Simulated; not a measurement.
Which arrangement of a defect in rocksalt LiCl is lowest?

Calculated with an electronic-structure code (density functional theory, PAW, plane waves); no spin–orbit coupling unless a column names it. Supercell Cl32Zr2Li30, charge 0, a = 10.133 Å, b = 10.133 Å, c = 10.133 Å, α = 90.00°, β = 90.00°, γ = 90.00°, the single k point (¼, ¼, ¼) without its symmetry partners. All starts hold the same atoms, so total energies compare directly. Each was relaxed with PBEsol in a fixed cell; other functionals are single points on PBEsol atoms.

Starts (places in fractions of the cell):
- start 1: Zr started on a Li site and Zr started on a Li site, 8.78 Å apart on the ideal sites at (0.500, 0.500, 0.500; 0.000, 0.000, 0.000)
- start 2: Zr started on a Li site and Zr started on a Li site, 5.07 Å apart on the ideal sites at (0.500, 0.500, 0.500; 0.000, 0.500, 0.500)
- start 3: Zr started on a Li site and Zr started on a Li site, 3.58 Å apart on the ideal sites at (0.500, 0.500, 0.500; 0.250, 0.250, 0.500)
- start 4: Zr started on a Li site and Zr started on a Li site, 6.20 Å apart on the ideal sites at (0.500, 0.500, 0.500; 0.250, 0.250, 0.000)

Task: Which start is likely to end lowest, and by about how much?

Result: PBEsol: start 3, by 1.45 eV over the next; r²SCAN: start 3, by 1.23 eV over the next.

```tsv
start	PBEsol energy above the lowest (eV)	r²SCAN energy above the lowest (eV)	moment (μB; PBEsol, r²SCAN)	nearest atoms at the end (Å)
start 1	1.75	1.28	6.0; 6.0	Cl 2.65, Cl 2.65, Cl 2.65, Cl 2.65
start 2	1.45	1.24	0.0 (absolute 4.9); 0.0 (absolute 5.6)	Cl 2.53, Cl 2.53, Cl 2.65, Cl 2.65
start 3	0.00	0.00	0.0 (absolute 2.7); 0.0 (absolute 3.2)	Cl 2.58, Cl 2.58, Cl 2.65, Cl 2.66
start 4	1.70	1.23	0.0 (absolute 6.1); 0.0 (absolute 6.2)	Cl 2.65, Cl 2.65, Cl 2.65, Cl 2.65
```

The functionals agree on the lowest. By r²SCAN the Boltzmann weight of the second against the lowest is about 7e-07 at 1000 K, before site counts and vibrations. In start 2 the two lie half a cell apart, so each meets a partner on both sides. By r²SCAN, against the pair started farthest apart (start 1), the nearest (start 3) lies 1.28 eV lower; the far pair isn't yet free of its partner and images. The ends differ in spin, and semilocal functionals are unreliable for the order of spin states.

Nearest atoms count from the first placed atom, else from the first vacant site. Each end is a point of small forces, not tested as a minimum, and a lower structure may exist that no start reached.

Timing: 8 timed runs behind this (inputs of 64 atoms) took 6.3 to 30 s of wall time each (median 8.7 s), on one NVIDIA GB200 or GB300 GPU, with 8 threads of Arm Neoverse V2. Among them: PBEsol relaxation, 8.1 s on one NVIDIA GB200 GPU, with 8 threads; r2SCAN single point (2 runs), 8.6 to 8.8 s each on one NVIDIA GB200 GPU, with 8 threads. Launch command of the longest: `dft run in.yaml --threads 8 --pin off --max-ram 118750MiB --runs-dir r --events-out ev --progress --plain --backend cuda --devices 0,`. The times give a sense of scale, and aren't a controlled comparison. The hosts were shared with other jobs. The program was a development build.
